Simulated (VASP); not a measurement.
# Rh: relaxation of the cell

Rh, Fm-3m (no. 225), 1 atom in the cell. RSCAN; PAW potentials Rh_sv_GW (PBE set).

What the run is for: choice of potentials; Relaxation passes: 2.

## Input

INCAR.step1:
```
SYSTEM = Rh
METAGGA = RSCAN
ISMEAR = 1
SIGMA = 0.1
LWAVE = .False.
LCHARG = .False.
NSW = 60
PREC = Accurate
LASPH = .True.
LREAL = .False.
ALGO = Normal
EDIFF = 1E-7
NELM = 120
GGA_COMPAT = .False.
IBRION = 2
ISIF = 3
EDIFFG = -0.005
NELMIN = 4
ENCUT = 580
LMIXTAU = .True.
```

INCAR.step3, as INCAR.step1 but for:
```
- NSW = 60
- IBRION = 2
- ISIF = 3
- EDIFFG = -0.005
- NELMIN = 4
+ ISIF = 2
```

KPOINTS:
```
k-points
0
Gamma
  15 15 15
```

POSCAR.step1:
```
Rh
1.0
    0.0000000000      1.8978500000      1.8978500000
    1.8978500000      0.0000000000      1.8978500000
    1.8978500000      1.8978500000      0.0000000000
Rh
1
Direct
    0.0000000000      0.0000000000      0.0000000000
```

Commands (each step's output is kept before the next begins):
```
cat potpaw_PBE.64/Rh_sv_GW/POTCAR > POTCAR
cp INCAR.step1 INCAR
cp POSCAR.step1 POSCAR
mpirun -np 1 vasp_std > vasp.out
cp CONTCAR POSCAR
mpirun -np 1 vasp_std > vasp.out
cp CONTCAR POSCAR
cp INCAR.step3 INCAR
mpirun -np 1 vasp_std > vasp.out
```

## Result

- Volume (A^3): 13.616
- Pressure left (GPa): -0.02
- Ionic steps: 4
- SCF steps in all: 72

Ionic steps (each pass sets up its plane waves anew for its first cell):

| Pass | Step | Energy (eV) | Volume (A^3/atom) | Pressure (GPa) | SCF steps |
|---|---|---|---|---|---|
| 1 | 1 | -39.02079 | 13.6715 | -1.19 | 18 |
| 1 | 2 | -39.01953 | 13.4717 | 3.33 | 10 |
| 1 | 3 | -39.02100 | 13.6160 | -0.01 | 8 |
| 2 | 4 | -39.02051 | 13.6160 | -0.02 | 18 |

The volume after each pass is 13.6160, 13.6160 A^3/atom.

VASP 6.6.1 took 210 s on 1 core (Intel Xeon 6975P-C (Granite Rapids)), a shared host.
